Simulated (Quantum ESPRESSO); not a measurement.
# TiSe (Pm-3m) in Quantum ESPRESSO: reference runs

Aim: a first look at TiSe with PBE, on the cell as given and on a disturbed one, and energy against volume gives the equilibrium volume and stiffness.

All numbers are computed with Quantum ESPRESSO 7.5; they aren't measurements. Logs are shortened: lines on timing, memory, paths and dates and some standing lists are left out, and cuts for length are marked.

### Step 1. The crystal as given

The structure is cubic, space group Pm-3m (No. 221). The conventional cell has a = 3.403 Å, b = 3.403 Å, c = 3.403 Å, α = 90.00°, β = 90.00°, γ = 90.00°. Around Ti (site symmetry m-3m) lie 8 Se at 2.95 Å. Se (site symmetry m-3m) has 8 Ti at 2.95 Å as nearest neighbours.

The cell comes from a database or a generator and needn't be the stable form of this composition.

### Step 2. Single point, PBE

pw.in

```
&CONTROL
  calculation = 'scf'
  prefix = 'pwscf'
  outdir = './tmp'
  pseudo_dir = './pseudo'
  tprnfor = .true.
  tstress = .true.
  disk_io = 'low'
/
&SYSTEM
  ibrav = 0
  nat = 2
  ntyp = 2
  ecutwfc = 55
  ecutrho = 440
  nbnd = 15
  occupations = 'smearing'
  smearing = 'fd'
  degauss = 0.00367493
/
&ELECTRONS
  conv_thr = 4d-10
  electron_maxstep = 120
  mixing_beta = 0.5
/
ATOMIC_SPECIES
Ti    47.8670 ti_pbe_v1.4.uspp.F.UPF
Se    78.9710 Se_pbe_v1.uspp.F.UPF
CELL_PARAMETERS angstrom
   3.4034008100    0.0000000000    0.0000000000
   0.0000000000    3.4034008100    0.0000000000
   0.0000000000    0.0000000000    3.4034008100
ATOMIC_POSITIONS crystal
Ti     0.0000000000    0.0000000000    0.0000000000
Se     0.5000000000    0.5000000000    0.5000000000
K_POINTS automatic
8 8 8 0 0 0
```

pp_density.in

```
&INPUTPP
  prefix = 'pwscf'
  outdir = './tmp'
  filplot = 'density.dat'
  plot_num = 0
/
&PLOT
  nfile = 1
  filepp(1) = 'density.dat'
  iflag = 3
  output_format = 6
  fileout = 'density.cube'
/
```

pp_potential.in

```
&INPUTPP
  prefix = 'pwscf'
  outdir = './tmp'
  filplot = 'potential.dat'
  plot_num = 11
/
&PLOT
  nfile = 1
  filepp(1) = 'potential.dat'
  iflag = 3
  output_format = 6
  fileout = 'potential.cube'
/
```

Potentials or basis: SSSP 1.3 efficiency PBE.

Run with:

```console
OMP_NUM_THREADS=1 pw.x -in pw.in > pw.out
OMP_NUM_THREADS=1 pp.x -in pp_density.in > pp_density.out
OMP_NUM_THREADS=1 pp.x -in pp_potential.in > pp_potential.out
```

pw.out:

```text
This program is part of the open-source Quantum ESPRESSO suite
     for quantum simulation of materials; please cite
[... 9 lines left out ...]
     --------------------
     sticks:   dense  smooth     PW     G-vecs:    dense   smooth      PW
     Sum        1457     725    221                41755    14771    2517

     Using Slab Decomposition

     bravais-lattice index     =            0
     lattice parameter (alat)  =       6.4315  a.u.
     unit-cell volume          =     266.0332 (a.u.)^3
     number of atoms/cell      =            2
     number of atomic types    =            2
     number of electrons       =        18.00
     number of Kohn-Sham states=           15
     kinetic-energy cutoff     =      55.0000  Ry
     charge density cutoff     =     440.0000  Ry
     scf convergence threshold =      4.0E-10
     mixing beta               =       0.5000
     number of iterations used =            8  plain     mixing
     Exchange-correlation= SLA  PW   PBE  PBE
                           (   1   4   3   4   0   0   0)

     celldm(1)=   6.431495  celldm(2)=   0.000000  celldm(3)=   0.000000
     celldm(4)=   0.000000  celldm(5)=   0.000000  celldm(6)=   0.000000

     crystal axes: (cart. coord. in units of alat)
               a(1) = (   1.000000   0.000000   0.000000 )
               a(2) = (   0.000000   1.000000   0.000000 )
               a(3) = (   0.000000   0.000000   1.000000 )

     reciprocal axes: (cart. coord. in units 2 pi/alat)
               b(1) = (  1.000000  0.000000  0.000000 )
               b(2) = (  0.000000  1.000000  0.000000 )
               b(3) = (  0.000000  0.000000  1.000000 )

     PseudoPot. # 1 for Ti read from file:
     ti_pbe_v1.4.uspp.F.UPF
     Pseudo is Ultrasoft + core correction, Zval = 12.0
     Generated by new atomic code, or converted to UPF format
     Using radial grid of  851 points,  6 beta functions with:
                l(1) =   0
                l(2) =   0
                l(3) =   1
                l(4) =   1
                l(5) =   2
                l(6) =   2
     Q(r) pseudized with  6 coefficients,  rinner =    1.000   1.000   1.000
                                                       1.000   1.000

     PseudoPot. # 2 for Se read from file:
     Se_pbe_v1.uspp.F.UPF
     Pseudo is Ultrasoft + core correction, Zval =  6.0
     Generated by new atomic code, or converted to UPF format
     Using radial grid of  877 points,  6 beta functions with:
                l(1) =   0
                l(2) =   0
                l(3) =   1
                l(4) =   1
                l(5) =   2
                l(6) =   2
     Q(r) pseudized with  8 coefficients,  rinner =    1.300   1.300   1.300
                                                       1.300   1.300

     atomic species   valence    mass     pseudopotential
     Ti               12.00    47.86700     Ti( 1.00)
     Se                6.00    78.97100     Se( 1.00)

     48 Sym. Ops., with inversion, found

   Cartesian axes

     site n.     atom                  positions (alat units)
         1        Ti     tau(   1) = (   0.0000000   0.0000000   0.0000000  )
         2        Se     tau(   2) = (   0.5000000   0.5000000   0.5000000  )

     number of k points=    35  Fermi-Dirac smearing, width (Ry)=  0.0037
                       cart. coord. in units 2pi/alat
        k(    1) = (   0.0000000   0.0000000   0.0000000), wk =   0.0039062
        k(    2) = (   0.0000000   0.0000000   0.1250000), wk =   0.0234375
        k(    3) = (   0.0000000   0.0000000   0.2500000), wk =   0.0234375
        k(    4) = (   0.0000000   0.0000000   0.3750000), wk =   0.0234375
        k(    5) = (   0.0000000   0.0000000  -0.5000000), wk =   0.0117188
        k(    6) = (   0.0000000   0.1250000   0.1250000), wk =   0.0468750
[... 27 lines left out ...]
        k(   34) = (   0.3750000  -0.5000000  -0.5000000), wk =   0.0234375
        k(   35) = (  -0.5000000  -0.5000000  -0.5000000), wk =   0.0039062

     Dense  grid:    41755 G-vectors     FFT dimensions: (  45,  45,  45)

     Smooth grid:    14771 G-vectors     FFT dimensions: (  32,  32,  32)

     Check: negative core charge=   -0.000002

     Initial potential from superposition of free atoms

     starting charge      16.9999, renormalised to      18.0000

     negative rho (up, down):  1.318E-03 0.000E+00
     Starting wfcs are   14 randomized atomic wfcs +    1 random wfcs

     Self-consistent Calculation

     iteration #  1     ecut=    55.00 Ry     beta= 0.50
     Davidson diagonalization with overlap
     ethr =  1.00E-02,  avg # of iterations =  4.2

     negative rho (up, down):  1.222E-03 0.000E+00

     total energy              =    -162.88689476 Ry
     estimated scf accuracy    <       0.19332389 Ry

     iteration #  2     ecut=    55.00 Ry     beta= 0.50
     Davidson diagonalization with overlap
     ethr =  1.07E-03,  avg # of iterations =  3.0

[... 35 lines left out ...]
     9.7344  10.9314  11.8782  12.5219  12.5219  14.1612  17.6799

          k = 0.0000 0.0000 0.3750 (  1819 PWs)   bands (ev):

   -46.9046 -23.1790 -23.1058 -23.1058  -3.1703   4.4567   8.6429   8.6429
     9.9550  11.8091  11.9257  13.1203  13.1203  14.7076  17.1908
[... 38 lines left out ...]
   -46.9010 -23.1847 -23.1420 -23.1016  -2.7108   4.6133   6.9360   9.1484
    10.0803  11.4537  11.8633  12.2274  12.5912  14.9292  17.0725

          k = 0.0000 0.3750 0.3750 (  1830 PWs)   bands (ev):

   -46.8999 -23.1704 -23.1692 -23.1003  -2.6034   5.4709   5.8629   9.5697
     9.8897  11.1587  11.5220  12.1322  12.2008  14.4361  17.9253

          k = 0.0000 0.3750-0.5000 (  1820 PWs)   bands (ev):

   -46.8991 -23.1807 -23.1682 -23.0993  -2.4874   5.2516   5.9721   9.6468
     9.8109  11.1623  11.4506  11.7414  12.3246  14.1818  18.3204

          k = 0.0000-0.5000-0.5000 (  1852 PWs)   bands (ev):

   -46.8983 -23.1791 -23.1791 -23.0984  -2.3864   5.5999   5.5999   9.2924
    10.4222  11.0515  11.0515  11.3156  12.4195  14.0190  19.5855

          k = 0.1250 0.1250 0.1250 (  1833 PWs)   bands (ev):

   -46.9069 -23.1223 -23.1206 -23.1206  -3.6454   7.5405   7.8526   7.8526
    10.4951  10.4951  11.9472  11.9818  11.9818  14.7236  18.8640

          k = 0.1250 0.1250 0.2500 (  1850 PWs)   bands (ev):

   -46.9049 -23.1486 -23.1190 -23.1180  -3.3449   6.0379   7.8979   7.9891
    10.2897  11.1252  11.6642  12.1675  12.5531  15.6244  18.8768

          k = 0.1250 0.1250 0.3750 (  1836 PWs)   bands (ev):

   -46.9030 -23.1759 -23.1163 -23.1153  -2.9951   4.7702   7.9249   8.2942
    10.2047  11.4639  11.8294  12.2385  13.1254  15.9794  17.4362
[... 18 lines left out ...]
   -46.9002 -23.1832 -23.1409 -23.1123  -2.6213   4.7379   6.9416   8.5579
    10.2443  11.2277  11.4071  12.3226  13.1475  15.1006  17.3867

          k = 0.1250 0.3750 0.3750 (  1823 PWs)   bands (ev):

   -46.8991 -23.1690 -23.1679 -23.1109  -2.5058   5.5659   5.8675   8.6863
    10.0940  11.1878  11.2924  12.2836  12.7204  14.5504  17.6285

          k = 0.1250 0.3750-0.5000 (  1824 PWs)   bands (ev):

   -46.8983 -23.1793 -23.1669 -23.1099  -2.3871   5.3030   5.9741   8.8624
     9.8602  11.1771  11.1834  12.3671  12.6395  14.2444  18.0057

          k = 0.1250-0.5000-0.5000 (  1828 PWs)   bands (ev):

   -46.8975 -23.1777 -23.1777 -23.1089  -2.2808   5.5965   5.5965   9.0067
     9.5672  11.1735  11.1735  12.3410  12.4257  14.0078  18.3070

          k = 0.2500 0.2500 0.2500 (  1824 PWs)   bands (ev):

   -46.9011 -23.1444 -23.1413 -23.1413  -2.8180   6.5781   6.7027   6.7027
    10.8178  10.8178  11.5736  12.5913  12.5913  15.5338  18.2350

          k = 0.2500 0.2500 0.3750 (  1835 PWs)   bands (ev):

   -46.8991 -23.1687 -23.1402 -23.1384  -2.5240   5.4992   6.7461   7.2150
    10.6832  11.0164  11.2963  12.4332  13.1418  15.2884  16.8259

          k = 0.2500 0.2500-0.5000 (  1816 PWs)   bands (ev):

   -46.8983 -23.1795 -23.1389 -23.1371  -2.3878   5.0600   6.7621   7.5292
    10.6493  10.8610  11.2567  12.4382  13.4351  15.2971  16.2210

          k = 0.2500 0.3750 0.3750 (  1826 PWs)   bands (ev):

   -46.8972 -23.1657 -23.1646 -23.1364  -2.2494   5.7943   5.8758   7.2020
    10.6099  11.2042  11.2854  12.5363  13.1386  14.7888  16.2633

          k = 0.2500 0.3750-0.5000 (  1820 PWs)   bands (ev):

   -46.8964 -23.1758 -23.1637 -23.1352  -2.1229   5.4212   5.9713   7.3071
    10.4720  11.2633  11.4100  12.4748  13.2928  14.3995  16.2192

          k = 0.2500-0.5000-0.5000 (  1820 PWs)   bands (ev):

   -46.8956 -23.1743 -23.1743 -23.1340  -2.0012   5.5861   5.5861   7.3035
    10.3512  11.5598  11.5598  12.4406  13.1103  13.9306  16.4054

          k = 0.3750 0.3750 0.3750 (  1827 PWs)   bands (ev):

   -46.8953 -23.1628 -23.1614 -23.1614  -1.9548   5.8801   5.8801   6.1854
    11.1840  11.4169  11.4169  13.0044  13.0044  14.8604  15.3274

          k = 0.3750 0.3750-0.5000 (  1836 PWs)   bands (ev):

   -46.8945 -23.1723 -23.1609 -23.1600  -1.8179   5.5302   5.8806   6.1916
    11.3291  11.4788  11.8864  12.5958  13.5150  14.4132  14.7019

          k = 0.3750-0.5000-0.5000 (  1828 PWs)   bands (ev):

   -46.8938 -23.1709 -23.1709 -23.1591  -1.6756   5.5725   5.5725   6.0421
    11.4970  12.2477  12.2477  12.4557  13.4553  13.6296  14.7173

          k =-0.5000-0.5000-0.5000 (  1856 PWs)   bands (ev):

   -46.8930 -23.1695 -23.1695 -23.1695  -1.5221   5.5660   5.5660   5.5660
    12.4619  12.4619  13.0701  13.0701  13.5515  13.5515  13.5515

     the Fermi energy is    10.8076 ev

!    total energy              =    -162.95326036 Ry
     estimated scf accuracy    <          1.5E-11 Ry
     smearing contrib. (-TS)   =      -0.00053309 Ry
     internal energy E=F+TS    =    -162.95272727 Ry

     The total energy is F=E-TS. E is the sum of the following terms:
     one-electron contribution =     -48.57792216 Ry
     hartree contribution      =      30.68904863 Ry
     xc contribution           =     -47.70044372 Ry
     ewald contribution        =     -97.36341003 Ry

     convergence has been achieved in  11 iterations

     negative rho (up, down):  4.738E-04 0.000E+00

     Forces acting on atoms (cartesian axes, Ry/au):

     atom    1 type  1   force =     0.00000000    0.00000000    0.00000000
     atom    2 type  2   force =     0.00000000    0.00000000    0.00000000

     Total force =     0.000000     Total SCF correction =     0.000000

     Computing stress (Cartesian axis) and pressure

     negative rho (up, down):  4.738E-04 0.000E+00
          total   stress  (Ry/bohr**3)                   (kbar)     P=     -142.77
  -0.00097054   0.00000000   0.00000000         -142.77        0.00        0.00
   0.00000000  -0.00097054   0.00000000            0.00     -142.77        0.00
   0.00000000   0.00000000  -0.00097054            0.00        0.00     -142.77

=------------------------------------------------------------------------------=
   JOB DONE.
=------------------------------------------------------------------------------=
```

It took 38 s on 1 thread of AMD EPYC (Zen 3), shared host; peak memory 0.19 GiB.

What came out:

```yaml
Free_energy: -2217.0921 eV
Pressure: -14.3 GPa
Band_gap_on_the_k_mesh: none (metal or under the smearing width)
```

### Step 3. Single point, PBE (atoms moved at random, drawn with an rms of 0.05 Å)

Edit pw.in of step 2 so:

```diff
@@ -7,3 +7,3 @@
   tstress = .true.
-  disk_io = 'low'
+  disk_io = 'nowf'
 /
@@ -33,4 +33,4 @@
 ATOMIC_POSITIONS crystal
-Ti     0.0000000000    0.0000000000    0.0000000000
-Se     0.5000000000    0.5000000000    0.5000000000
+Ti     0.0096710000    0.0020600000   -0.0027500000
+Se     0.4878210000    0.5017020000    0.5002730000
 K_POINTS automatic
```

Potentials or basis: SSSP 1.3 efficiency PBE.

Run with:

```console
OMP_NUM_THREADS=1 pw.x -in pw.in > pw.out
```

Wall time 1.8 min (1 thread of AMD EPYC (Zen 3), shared host); peak memory 0.29 GiB.

The run converged. Its results:

* Free energy: -2217.0931 eV
* Pressure: -14.2 GPa
* Largest force: 0.025 eV/Å
* Band gap on the k mesh: none (metal or under the smearing width)

Forces on the atoms (eV/Å):
```
Ti   0.024  0.000 -0.003
Se  -0.024  0.000  0.003
```

Stress tensor (GPa, compression positive):
```
-14.06   0.01  -0.06
  0.01 -14.24   0.00
 -0.06   0.00 -14.24
```

Levels at points of the mesh, in eV from the Fermi level:
```csv
k point,band 7,band 8,band 9,band 10,band 11,band 12
"(0.00, 0.00, 0.00)",-1.70,-1.70,-1.35,-1.20,1.00,1.01
"(0.00, 0.00, -0.50)",-2.25,-2.22,-0.76,1.14,1.47,2.55
"(0.00, -0.50, -0.50)",-5.22,-1.51,-0.44,0.25,0.25,0.57
"(-0.50, -0.50, -0.50)",-5.25,-5.24,1.65,1.66,2.19,2.19
"(-0.50, 0.00, 0.00)",-2.24,-2.24,-0.76,1.14,1.48,2.61
"(0.00, -0.50, 0.00)",-2.25,-2.22,-0.76,1.14,1.47,2.55
"(-0.50, 0.00, 0.50)",-5.21,-1.51,-0.47,0.24,0.33,0.51
"(-0.50, 0.50, 0.00)",-5.21,-1.51,-0.47,0.24,0.33,0.51
```

### Step 4. Single point, PBE, 18.53 Å³/atom

Edit pw.in of step 3 so:

```diff
@@ -29,8 +29,8 @@
 CELL_PARAMETERS angstrom
-   3.4034008100    0.0000000000    0.0000000000
-   0.0000000000    3.4034008100    0.0000000000
-   0.0000000000    0.0000000000    3.4034008100
+   3.3339241559    0.0000000000    0.0000000000
+   0.0000000000    3.3339241559    0.0000000000
+   0.0000000000    0.0000000000    3.3339241559
 ATOMIC_POSITIONS crystal
-Ti     0.0096710000    0.0020600000   -0.0027500000
-Se     0.4878210000    0.5017020000    0.5002730000
+Ti     0.0000000000    0.0000000000    0.0000000000
+Se     0.5000000000    0.5000000000    0.5000000000
 K_POINTS automatic
```

Run with:

```console
OMP_NUM_THREADS=1 pw.x -in pw.in > pw.out
```

Wall time 32 s (1 thread of AMD EPYC (Zen 3), shared host); peak memory 0.18 GiB.

Results (log left out):

| Property | Result |
| --- | --- |
| Free energy | -2217.2790 eV |
| Pressure | -10.8 GPa |
| Band gap on the k mesh | none (metal or under the smearing width) |

### Step 5. Single point, PBE, 18.92 Å³/atom

Edit pw.in of step 4 so:

```diff
@@ -29,5 +29,5 @@
 CELL_PARAMETERS angstrom
-   3.3339241559    0.0000000000    0.0000000000
-   0.0000000000    3.3339241559    0.0000000000
-   0.0000000000    0.0000000000    3.3339241559
+   3.3574032686    0.0000000000    0.0000000000
+   0.0000000000    3.3574032686    0.0000000000
+   0.0000000000    0.0000000000    3.3574032686
 ATOMIC_POSITIONS crystal
```

Run with:

```console
OMP_NUM_THREADS=1 pw.x -in pw.in > pw.out
```

Wall time 29 s (1 thread of AMD EPYC (Zen 3), shared host); peak memory 0.19 GiB.

The run converged. Its results:

```
Free energy            : -2217.2225 eV
Pressure               : -12.1 GPa
Band gap on the k mesh : none (metal or under the smearing width)
```

### Step 6. Single point, PBE, 19.32 Å³/atom

Edit pw.in of step 5 so:

```diff
@@ -29,5 +29,5 @@
 CELL_PARAMETERS angstrom
-   3.3574032686    0.0000000000    0.0000000000
-   0.0000000000    3.3574032686    0.0000000000
-   0.0000000000    0.0000000000    3.3574032686
+   3.3805585056    0.0000000000    0.0000000000
+   0.0000000000    3.3805585056    0.0000000000
+   0.0000000000    0.0000000000    3.3805585056
 ATOMIC_POSITIONS crystal
```

Potentials or basis: SSSP 1.3 efficiency PBE.

Run with:

```console
OMP_NUM_THREADS=1 pw.x -in pw.in > pw.out
```

Run time: 30 s. Hardware: 1 thread of AMD EPYC (Zen 3), shared host; peak memory 0.19 GiB.

The run converged. Its results:

```
Free energy            : -2217.1599 eV
Pressure               : -13.3 GPa
Band gap on the k mesh : none (metal or under the smearing width)
```

### Step 7. Single point, PBE, 19.71 Å³/atom

Edit pw.in of step 6 so:

```diff
@@ -29,5 +29,5 @@
 CELL_PARAMETERS angstrom
-   3.3805585056    0.0000000000    0.0000000000
-   0.0000000000    3.3805585056    0.0000000000
-   0.0000000000    0.0000000000    3.3805585056
+   3.4034008100    0.0000000000    0.0000000000
+   0.0000000000    3.4034008100    0.0000000000
+   0.0000000000    0.0000000000    3.4034008100
 ATOMIC_POSITIONS crystal
```

Run with:

```console
OMP_NUM_THREADS=1 pw.x -in pw.in > pw.out
```

Wall time 27 s (1 thread of AMD EPYC (Zen 3), shared host); peak memory 0.19 GiB.

The run converged. Its results:

```
Free energy            : -2217.0921 eV
Pressure               : -14.3 GPa
Band gap on the k mesh : none (metal or under the smearing width)
```

### Step 8. Single point, PBE, 20.11 Å³/atom

Edit pw.in of step 7 so:

```diff
@@ -29,5 +29,5 @@
 CELL_PARAMETERS angstrom
-   3.4034008100    0.0000000000    0.0000000000
-   0.0000000000    3.4034008100    0.0000000000
-   0.0000000000    0.0000000000    3.4034008100
+   3.4259405451    0.0000000000    0.0000000000
+   0.0000000000    3.4259405451    0.0000000000
+   0.0000000000    0.0000000000    3.4259405451
 ATOMIC_POSITIONS crystal
```

Run with:

```console
OMP_NUM_THREADS=1 pw.x -in pw.in > pw.out
```

Wall time 25 s (1 thread of AMD EPYC (Zen 3), shared host); peak memory 0.2 GiB.

It converged, with:

* Free energy: -2217.0197 eV
* Pressure: -15.1 GPa
* Band gap on the k mesh: none (metal or under the smearing width)

### Step 9. Single point, PBE, 20.50 Å³/atom

Edit pw.in of step 8 so:

```diff
@@ -29,5 +29,5 @@
 CELL_PARAMETERS angstrom
-   3.4259405451    0.0000000000    0.0000000000
-   0.0000000000    3.4259405451    0.0000000000
-   0.0000000000    0.0000000000    3.4259405451
+   3.4481875356    0.0000000000    0.0000000000
+   0.0000000000    3.4481875356    0.0000000000
+   0.0000000000    0.0000000000    3.4481875356
 ATOMIC_POSITIONS crystal
```

Potentials or basis: SSSP 1.3 efficiency PBE.

Run with:

```console
OMP_NUM_THREADS=1 pw.x -in pw.in > pw.out
```

Wall time 27 s (1 thread of AMD EPYC (Zen 3), shared host); peak memory 0.2 GiB.

It converged, with:

```
Free energy            : -2216.9433 eV
Pressure               : -15.9 GPa
Band gap on the k mesh : none (metal or under the smearing width)
```

### Step 10. Single point, PBE, 20.89 Å³/atom

Edit pw.in of step 9 so:

```diff
@@ -29,5 +29,5 @@
 CELL_PARAMETERS angstrom
-   3.4481875356    0.0000000000    0.0000000000
-   0.0000000000    3.4481875356    0.0000000000
-   0.0000000000    0.0000000000    3.4481875356
+   3.4701511057    0.0000000000    0.0000000000
+   0.0000000000    3.4701511057    0.0000000000
+   0.0000000000    0.0000000000    3.4701511057
 ATOMIC_POSITIONS crystal
```

Run with:

```console
OMP_NUM_THREADS=1 pw.x -in pw.in > pw.out
```

It took 31 s on 1 thread of AMD EPYC (Zen 3), shared host; peak memory 0.2 GiB.

The run converged. Its results:

- Free energy: -2216.8636 eV
- Pressure: -16.5 GPa
- Band gap on the k mesh: none (metal or under the smearing width)

### Step 11. Equation of state, PBE

Potentials or basis: SSSP 1.3 efficiency PBE.

This step only gathers the single runs of the series.

What came out:

```yaml
Equilibrium_volume: outside the volumes run
```

Energy against volume, from the lowest point:
| volume (Å³/atom) | energy (meV/atom) |
| --- | --- |
| 18.528 | 0.00 |
| 18.923 | 28.27 |
| 19.317 | 59.56 |
| 19.711 | 93.47 |
| 20.105 | 129.66 |
| 20.499 | 167.82 |
| 20.894 | 207.69 |

### Step 12. The runs side by side

| task | cell | gap on the mesh (eV) | pressure (GPa) |
| --- | --- | --- | --- |
| single point | as given | none | -14.3 |
| single point | atoms moved at random, drawn with an rms of 0.05 Å | none | -14.2 |
| equation of state | as given | - | - |

Alike in all rows: level PBE; potentials or basis SSSP 1.3 efficiency PBE; no spin polarisation; k mesh 8 × 8 × 8; cutoff (eV) 748; smearing fermi-dirac 0.05 eV.

Total energies depend on the potentials used, so only differences within one code and one set of settings carry meaning.
